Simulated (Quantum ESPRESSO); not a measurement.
## Te2W: single point with PBE+U

Crystal: Te2W.

```
W Te
1.0
     0.00000    3.39142    3.39142
     3.39142    0.00000    3.39142
     3.39142    3.39142    0.00000
W Te
1 2
Direct
  0.00000 0.00000 0.00000
  0.25000 0.25000 0.25000
  0.75000 0.75000 0.75000
```

Measurements of this composition are mostly on another form, of space group No. 31.

* Program: Quantum ESPRESSO 7.5
* Task: single point
* Functional: PBE
* Potentials or basis: GBRV 1.5 PBE
* Cutoff: 762 eV
* Density cutoff: 6095 eV
* k mesh: 4 × 4 × 4
* Occupations: gaussian, width 0.05 eV
* Spin: collinear spin, ferromagnetic start
* Starting moments: [2.0, 0.0, 0.0] μB
* Hubbard terms: W d U = 7 eV

| Item | Value |
| --- | --- |
| Band gap on the k mesh | none (metal or under the smearing width) |
| Net moment | 2.28 μB per cell |
| Absolute moment | 4.52 μB per cell |
| Site moments | W +2.72; Te -0.43 μB |
| Valence electrons inside the program's atomic spheres | W 11.85; Te 3.81 |

Levels at points of the mesh, in eV from the Fermi level:
Spin up:
| k point | band 12 | band 13 | band 14 | band 15 | band 16 | band 17 |
| --- | --- | --- | --- | --- | --- | --- |
| (0.00, 0.00, 0.00) | -0.08 | -0.08 | -0.08 | 1.79 | 1.90 | 2.03 |
| (0.00, 0.00, -0.50) | -2.72 | -2.72 | -2.42 | -0.74 | 1.77 | 1.87 |
| (0.00, -0.50, 0.00) | -2.72 | -2.72 | -2.42 | -0.74 | 1.77 | 1.87 |
| (0.00, -0.50, -0.50) | -4.01 | -3.80 | -0.73 | 2.08 | 2.42 | 3.01 |
| (-0.50, 0.00, 0.00) | -2.72 | -2.72 | -2.42 | -0.75 | 1.77 | 1.87 |
| (-0.50, 0.00, -0.50) | -3.80 | -3.56 | -1.14 | 2.09 | 2.41 | 3.05 |
| (-0.50, -0.50, 0.00) | -4.01 | -3.56 | -0.95 | 2.09 | 2.42 | 3.01 |
| (-0.50, -0.50, -0.50) | -2.72 | -2.72 | -2.42 | -0.74 | 1.78 | 1.87 |
Spin down:
| k point | band 8 | band 9 | band 10 | band 11 | band 12 | band 13 | band 14 | band 15 | band 16 | band 17 |
| --- | --- | --- | --- | --- | --- | --- | --- | --- | --- | --- |
| (0.00, 0.00, 0.00) | -4.41 | -4.40 | -0.35 | -0.34 | -0.34 | 3.01 | 3.03 | 3.13 | 3.15 | 3.16 |
| (0.00, 0.00, -0.50) | -3.42 | -3.40 | -2.89 | -2.89 | -2.70 | 3.13 | 3.15 | 3.72 | 5.73 | 5.87 |
| (0.00, -0.50, 0.00) | -3.42 | -3.40 | -2.89 | -2.89 | -2.70 | 3.13 | 3.15 | 3.71 | 5.73 | 5.87 |
| (0.00, -0.50, -0.50) | -4.88 | -4.88 | -0.49 | -0.47 | 0.67 | 1.60 | 3.85 | 4.46 | 4.68 | 4.72 |
| (-0.50, 0.00, 0.00) | -3.42 | -3.40 | -2.89 | -2.89 | -2.70 | 3.13 | 3.15 | 3.72 | 5.73 | 5.87 |
| (-0.50, 0.00, -0.50) | -4.89 | -4.88 | -0.52 | -0.50 | 0.64 | 1.60 | 3.99 | 4.49 | 4.63 | 4.68 |
| (-0.50, -0.50, 0.00) | -4.89 | -4.88 | -0.52 | -0.48 | 0.65 | 1.60 | 3.93 | 4.48 | 4.63 | 4.72 |
| (-0.50, -0.50, -0.50) | -3.42 | -3.41 | -2.89 | -2.89 | -2.70 | 3.13 | 3.15 | 3.71 | 5.73 | 5.87 |

Eigenvalues of the final occupation matrices:
| site | spin | trace | eigenvalues |
| --- | --- | --- | --- |
| W 1 5d | 1 | 4.17 | 0.71 0.75 0.78 0.96 0.97 |
| W 1 5d | 2 | 0.72 | 0.03 0.03 0.22 0.22 0.22 |

Wall time 13 min on 2 MPI ranks on Arm Neoverse V2, on a shared host, peak memory 0.94 GiB a rank.

Caveat: the k mesh is coarse (spacing up to 0.40 Å⁻¹), so the values aren't converged; the U is typed as a test and isn't derived for this compound. The state reached can hang on the start; a lower one may exist.
